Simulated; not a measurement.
The calculation used DFT PBE, scalar-relativistic, plane waves, PAW. All cells share a 420 eV cutoff and Γ-centred k meshes spaced at most about 0.3 Å⁻¹ (about 0.25 or finer for metals, 2π included). No spin polarisation.

These are static total energies at zero pressure.

Two relaxed structures of YPtC₂N₂:

1. Space group Immm (No. 71), orthorhombic, a = 3.604 Å, b = 5.856 Å, c = 9.387 Å. Around Y lie 4 N at 2.39 Å and 2 Pt at 2.93 Å; around Pt lie 2 C at 1.92 Å and 2 Y at 2.93 Å; C is surrounded by 1 N at 1.20 Å and 1 Pt at 1.92 Å; N is surrounded by 1 C at 1.20 Å and 2 Y at 2.39 Å.

2. Space group C2/m (No. 12), monoclinic, a = 6.891 Å, b = 9.306 Å, c = 6.854 Å, β = 115.9°. Around Y on its first site lie 4 N at 2.40 Å and 2 Pt at 2.96 Å; around Y on its second site lie 4 N at 2.40 Å and 2 Pt at 2.91 Å; Pt is surrounded by 2 C at 1.91 Å, 1 Pt at 2.88 Å and 2 Y at 2.91–2.96 Å; around C lie 1 N at 1.20 Å and 1 Pt at 1.91 Å; N is surrounded by 1 C at 1.20 Å and 2 Y at 2.40 Å.

**Question.** Which would you expect to be lower, and how large is the difference?

**Answer.** Cell 2 is lower, by 13 meV/atom. Cell 1 has space group Immm (No. 71), 16.5 Å³/atom and no gap on its mesh; cell 2 has space group C2/m (No. 12), 16.5 Å³/atom and no gap. Origin: cell 1, invented; cell 2, invented, then shaken at random and relaxed again. Shaken at random and relaxed again, cell 1 falls into cell 2, 13 meV/atom lower, so it is a saddle point or a shallow minimum.

The k mesh leaves some 4 meV/atom of noise in the energy of each metallic cell. These runs have no spin–orbit coupling, which can matter for Pt. Cells without such a test can be saddle points.
